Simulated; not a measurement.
# BeCl2: the cost of one run

Program: an electronic-structure code. Level of theory: DFT, levels as named, plane waves, PAW. These are calculated values, not measurements.

## 1. The starting structure

The structure is orthorhombic, space group Ibam (No. 72). The conventional cell has a = 5.285 Å, b = 9.807 Å, c = 5.227 Å, α = 90.00°, β = 90.00°, γ = 90.00°. Around Be (site symmetry 222) lie 4 Cl at 2.03 Å. Cl (site symmetry m) is surrounded by 2 Be at 2.03 Å.

Coordinates:

```xyz
6
Lattice="-2.6425 4.9035 2.6135 2.6425 -4.9035 2.6135 2.6425 4.9035 -2.6135" Properties=species:S:1:pos:R:3 pbc="T T T"
Be    0.0000    0.0000    1.3068
Be    0.0000    0.0000    3.9203
Cl    1.0940    1.0955    0.0000
Cl    1.5485    3.8080    2.6135
Cl    1.0940   -1.0955    2.6135
Cl    1.5485    5.9990    0.0000
```

## 2. PBE: cell and atoms

input.yaml

```yaml
crystal:
  lattice:
    - [-2.6425, 4.9035, 2.6135]
    - [2.6425, -4.9035, 2.6135]
    - [2.6425, 4.9035, -2.6135]
  atoms:
    - { symbol: Be, position: [0.25, 0.25, 0.0] }
    - { symbol: Be, position: [0.75, 0.75, 0.0] }
    - { symbol: Cl, position: [0.11171, 0.207, 0.31871] }
    - { symbol: Cl, position: [0.88829, 0.793, 0.68129] }
    - { symbol: Cl, position: [0.38829, 0.707, 0.09529] }
    - { symbol: Cl, position: [0.61171, 0.293, 0.90471] }
  symmetry: { tolerance: 0.0003 }
hamiltonian:
  xc: pbe
  pseudopotentials: { kind: paw, paw: { folder: soft_1 } }
basis:
  ecutwfc: 420
magnetization:
  spin_polarized: false
scf:
  occupations: { method: fermi_dirac, width: 0.02 }
kpoints:
  mp_grid: { grid: [6, 6, 6], shift: [0, 0, 0] }
output:
  forces: true
  stress: true
  eigenvalues: true
relax:
  max_steps: 60
  cell: {}
```

Command:

```
> dft run input.yaml --threads 2 --pin off --max-ram 5632MiB --backend cpu --events-out ev --progress --plain --runs-dir out
```

Q: Estimate wall time and peak memory on 2 threads of Intel Xeon Platinum 8488C (Sapphire Rapids), shared host.

About 24 s, with a peak of 0.55 GiB.
